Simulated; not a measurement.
An input:

```yaml
crystal:
  lattice:
    - [2.7393806551, 0.0, 0.0]
    - [-1.3696903275, 2.3723732379, 0.0]
    - [0.0, 0.0, 4.3138178725]
  atoms:
    - { symbol: Os, position: [0.3333333333, 0.6666666667, 0.25] }
    - { symbol: Os, position: [0.6666666667, 0.3333333333, 0.75] }
hamiltonian:
  xc: r2scan
  pseudopotentials:
    kind: paw
    paw:
      Os: "pseudopotentials/Os.paw"
basis:
  ecutwfc: 500
  fft_grid_basis: typed
kpoints:
  mp_grid: { grid: [13, 13, 7], shift: [0, 0, 0] }
magnetization:
  spin_polarized: false
scf:
  occupations: { method: gaussian, width: 1.0 }
  lower_state_search: "off"
output:
  stress: true
```

and its output:

```
band count auto-derived: 21 (N_el = 32.0; filled up to band 16; 20 by the electrons, moments and atoms)
Engine: dft, aarch64-unknown-linux-gnu
Pseudopotentials: kind: paw
Pseudopotential: Os, paw, valence charge 16, recommended cutoff 500 eV (meta_gga) 
Functional definition: r2SCAN
  parameter k0 = 0.174
  parameter k1 = 0.065
  parameter a1 = 4.9479
  exchange = r2scan_x(k0 = k0, k1 = k1, a1 = a1)
  correlation = r2scan_c
Crystal: 2 atoms, lattice volume = 28.035 Å³
Basis set: ecut = 500 eV, 687 PW (Γ), exchange–correlation on 80×80×128 points (64 copies of the dense FFT grid, shifted against one another)
Bands: 21, of which v1, the nominal top of the filled ones, is band 16 counted from 1 (15 counted from 0)
Symmetry: 24 space group operations
Space group: P63/mmc (ITA 194), of the structure as read, at distance tolerance 3.0e-5 Å
k-points: 84 of 1183
Non-local potential: Os, projectors of the file, l = 0: 3, l = 1: 2, l = 2: 2, l = 3: 1
PAW form: soft (Blöchl's): semilocal exchange-correlation on the pseudo side does not see the compensation charge
PAW frozen core: Os, regenerated for the run's functional (the file was generated under x = pbe(κ = 0.804, μ = 0.2195149727645171), c = pbe(β = 0.06672455060314922))
PAW one-centre angular grid: Os, 590 points (default); XC on 160 Gauss nodes
Initial density: superposition of atomic densities (neutral atoms: chi_scale 0, normalization atom), corrected by the library's trained network
Initial wavefunctions: pseudopotential atomic-orbital guess
Functional: x = r2scan, c = r2scan; τ floored in thin density (d = 2e-4 eV/Å³)
SCF iter   1: F=-22795.561052 eV  HF=-22795.507142 eV  |F-HF|=5.39e-2  |Δ(HF+E_count)|=         —  Δρ=1.09e-2  dr2=7.38e-3  dr2_τ=3.99e-2  ethr=1.77e-3  ⟨swp⟩=4.6  Hψ=7115  notcnv=0
SCF iter   2: F=-22795.563450 eV  HF=-22795.558149 eV  |F-HF|=5.30e-3  |Δ(HF+E_count)|=   5.10e-2  Δρ=6.64e-3  dr2=2.90e-3  dr2_τ=5.88e-4  ethr=2.31e-5  ⟨swp⟩=2.0  Hψ=3484  notcnv=0
SCF iter   3: F=-22795.564589 eV  HF=-22795.564431 eV  |F-HF|=1.58e-4  |Δ(HF+E_count)|=   6.28e-3  Δρ=7.30e-4  dr2=1.12e-4  dr2_τ=1.47e-5  ethr=9.07e-6  ⟨swp⟩=2.7  Hψ=3506  notcnv=0
SCF iter   4: F=-22795.564634 eV  HF=-22795.564576 eV  |F-HF|=5.75e-5  |Δ(HF+E_count)|=   1.46e-4  Δρ=3.53e-4  dr2=1.94e-5  dr2_τ=2.34e-6  ethr=3.50e-7  ⟨swp⟩=2.0  Hψ=2801  notcnv=0
SCF iter   5: F=-22795.564643 eV  HF=-22795.564638 eV  |F-HF|=4.39e-6  |Δ(HF+E_count)|=   6.18e-5  Δρ=1.44e-4  dr2=4.38e-6  dr2_τ=5.55e-7  ethr=6.06e-8  ⟨swp⟩=2.0  Hψ=2481  notcnv=0
SCF iter   6: F=-22795.564645 eV  HF=-22795.564645 eV  |F-HF|=1.12e-7  |Δ(HF+E_count)|=   6.48e-6  Δρ=1.90e-5  dr2=5.62e-8  dr2_τ=6.26e-9  ethr=3.13e-10  ⟨swp⟩=3.1  Hψ=7486  notcnv=0
SCF 1 converged in 6 iterations: F = -22795.564645 eV  dr2 = 5.62e-8
SCF converged after 6 iterations
Free energy (F): -22795.564645 eV
Harris-Foulkes:  -22795.564645 eV  (|F-HF|=1.12e-7)
Internal energy: -22794.929399 eV  (E = F + TS)
E sigma→0 (E₀):  -22795.247022 eV
Entropy (-TS):   -0.635246 eV (-317.623 meV/atom)
Fermi energy:    25.787767 eV
--- Per-component energies (eV) ---
  E_band       = -164.959738
  E_kinetic    = 1126.741160
  E_local      = -1574.759446  (includes V_loc(G=0)·N_el)
  E_nonlocal   = -2.653011
  E_hartree    = 655.548747
  E_xc         = -506.092606
  E_vxc        = -628.626206  (∫ρ·V_xc dr)
  E_paw        = -18078.178419  (= ΣΔE_a)
  E_vpaw       = -433.482605  (= ΣTr[D̂ρ^β])
  E_aug_tail   = -0.000300  (compensation charges beyond the density's cutoff)
  E_vtau       = 36.724233  (kinetic-family band-sum trace: ∫τ·v_τ [+ j·A + Jᵃ·Aᵃ] dr)
  E_ewald      = -4414.765499
  E_core_change = -0.770026  (= ΣΔE_core)
  E_smearing   = -0.635246  (= −TS)
  E_closure    = 0.000000  (closes the sum)
  Σ components = -22795.564645   (vs F -22795.564645, Δ=0.00e0)
--- Stress (GPa, compression-positive) ---
        1.745380       0.000000       0.000000
        0.000000       1.745380      -0.000000
        0.000000      -0.000000       4.531911
  P = ⅓ Tr σ = 2.6742 GPa (26.742 kbar)
```

Launched by

```sh
dft run input.yaml --threads 2 --pin off --max-ram 5120MiB --backend cpu --events-out ev --progress --plain --runs-dir out
```

On 2 threads of Arm Neoverse V2 (shared host) this took about 2.6 s of wall time and 5 s of CPU time, with 0.35 GiB at the peak.
